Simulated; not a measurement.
**ThAs (zincblende structure)**

Level of theory: DFT, r²SCAN, scalar-relativistic, no spin polarisation; plane waves to 500 eV with PAW datasets, 10×10×10 k-mesh, Gaussian smearing of 0.05 eV; PAW files: the program's generated set soft_2.

```cif
data_structure
_symmetry_space_group_name_H-M 'F-43m'
_symmetry_Int_Tables_number 216
_cell_length_a 6.6235
_cell_length_b 6.6235
_cell_length_c 6.6235
_cell_angle_alpha 90.000
_cell_angle_beta 90.000
_cell_angle_gamma 90.000
_cell_volume 290.58
loop_
_atom_site_label
_atom_site_type_symbol
_atom_site_symmetry_multiplicity
_atom_site_Wyckoff_symbol
_atom_site_fract_x
_atom_site_fract_y
_atom_site_fract_z
_atom_site_occupancy
Th1 Th 4 a 0.00000 0.00000 0.00000 1
As1 As 4 d 0.25000 0.25000 0.75000 1
```

The start was a prototype's sites filled with these elements. The Crystallography Open Database lists the compound in space group Fm-3m (rock salt), so this is a trial structure.

The cell above was scaled in volume, its shape and atoms being fixed by the lattice's symmetry. Energies are counted from the cell above.

Cell and atoms are those of this level's equilibrium.

| V (Å³/atom) | ΔE (meV/atom) | P (GPa) |
| --- | --- | --- |
| 34.87 | 11.8 | 2.8 |
| 35.60 | ? | ? |
| 36.32 | 0.0 | -0.1 |
| 37.05 | 3.1 | -1.3 |
| 37.78 | 11.6 | -2.4 |
| 38.87 | 33.0 | -3.9 |

Fill in the withheld row.

ΔE (meV/atom): 2.7, P (GPa): 1.3.

What do the points give for the equilibrium volume, the bulk modulus and its pressure derivative (third-order Birch–Murnaghan)?

V0 = 36.28 Å³/atom, B0 = 65 GPa, B0′ = 4.0.

B0·V0 = 64.5 GPa × 36.28 Å³ = 14.61 eV/atom sets the scale: near the minimum ΔE ≈ ½ B0 V0 x², with x = V/V0 − 1, and a pressure of 0.6 GPa squeezes the volume by about 1 %. At the ends of the curve: x = −3.9 % predicts 11.1 meV/atom and the run gives 11.8; x = +7.1 % predicts 37.0 meV/atom and the run gives 33.0. The curve is steeper than the parabola on the compressed side and flatter on the expanded side: the bulk modulus rises with pressure.

No spin–orbit coupling, a notable omission for heavy elements. The cell is a metal with an odd number of electrons, and spin polarisation wasn't tried.

Timing: 6 of the runs behind this (r2SCAN single point; inputs of 2 atoms) needed 20 to 83 s of wall time each (median 24 s), on 2 threads (processor not recorded). The program was a development build.
